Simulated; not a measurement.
These are results of DFT PBE, scalar-relativistic, plane waves, PAW, and for the lanthanide a 4f-in-core norm-conserving potential, not measurements. Cutoff 660 eV, Γ-centred meshes of about 0.25 Å⁻¹ or finer for metals and 0.3 Å⁻¹ for insulators (2π included), Gaussian smearing. No spin polarisation.

These relaxed cells of NdHf3 both derive from the fcc lattice, more or less distorted, and differ in how Nd and Hf are arranged on its sites.

Cell 1.

```cif
data_structure
_symmetry_space_group_name_H-M 'P4/mmm'
_symmetry_Int_Tables_number 123
_cell_length_a 3.2135
_cell_length_b 3.2135
_cell_length_c 9.7090
_cell_angle_alpha 90.000
_cell_angle_beta 90.000
_cell_angle_gamma 90.000
_cell_volume 100.26
loop_
_atom_site_label
_atom_site_type_symbol
_atom_site_symmetry_multiplicity
_atom_site_Wyckoff_symbol
_atom_site_fract_x
_atom_site_fract_y
_atom_site_fract_z
_atom_site_occupancy
Nd1 Nd 1 a 0.00000 0.00000 0.00000 1
Hf1 Hf 2 h 0.50000 0.50000 0.72167 1
Hf2 Hf 1 b 0.00000 0.00000 0.50000 1
```

Cell 2.

```cif
data_structure
_symmetry_space_group_name_H-M 'Pm-3m'
_symmetry_Int_Tables_number 221
_cell_length_a 4.6193
_cell_length_b 4.6193
_cell_length_c 4.6193
_cell_angle_alpha 90.000
_cell_angle_beta 90.000
_cell_angle_gamma 90.000
_cell_volume 98.57
loop_
_atom_site_label
_atom_site_type_symbol
_atom_site_symmetry_multiplicity
_atom_site_Wyckoff_symbol
_atom_site_fract_x
_atom_site_fract_y
_atom_site_fract_z
_atom_site_occupancy
Nd1 Nd 1 a 0.00000 0.00000 0.00000 1
Hf1 Hf 3 c 0.00000 0.50000 0.50000 1
```

Task: Which of the two orders is favoured, and by what margin per atom?

Result: Cell 1 (P4/mmm) is lower; cell 2 (Pm-3m) lies 89 meV/atom higher. Cell 1, 25.1 Å³/atom, no gap on its mesh: Nd has 4 Nd at 3.21 Å and 8 Hf at 3.53 Å; around Hf on a site of symmetry 4mm lie 8 Hf at 3.13–3.21 Å and 4 Nd at 3.53 Å; Hf on a site of symmetry 4/mmm is surrounded by 12 Hf at 3.13–3.21 Å. Cell 2, 24.6 Å³/atom, no gap on its mesh: Nd has 12 Hf at 3.27 Å; Hf is surrounded by 4 Nd at 3.27 Å and 8 Hf at 3.27 Å. Another cell of the search lies lower still, by 25 meV/atom.

Spin–orbit coupling, which can matter for Hf, is left out. Cells relaxed within their symmetry can be saddle points. Other orderings may lie lower.

The lanthanide is trivalent by construction, without f bands, f moments or other valences.

Time and hardware: 3 of the runs behind this (PBE cell relaxation; inputs of 4 atoms) took 88 s to 5 min of wall time each, on one thread of Arm Neoverse V2. Launch command: `dft run input.yaml --threads 1 --pin off --max-ram 2816MiB --backend cpu --events-out ev --progress --plain --runs-dir out`. The hosts were shared, so the times are rough. The program was a development build.
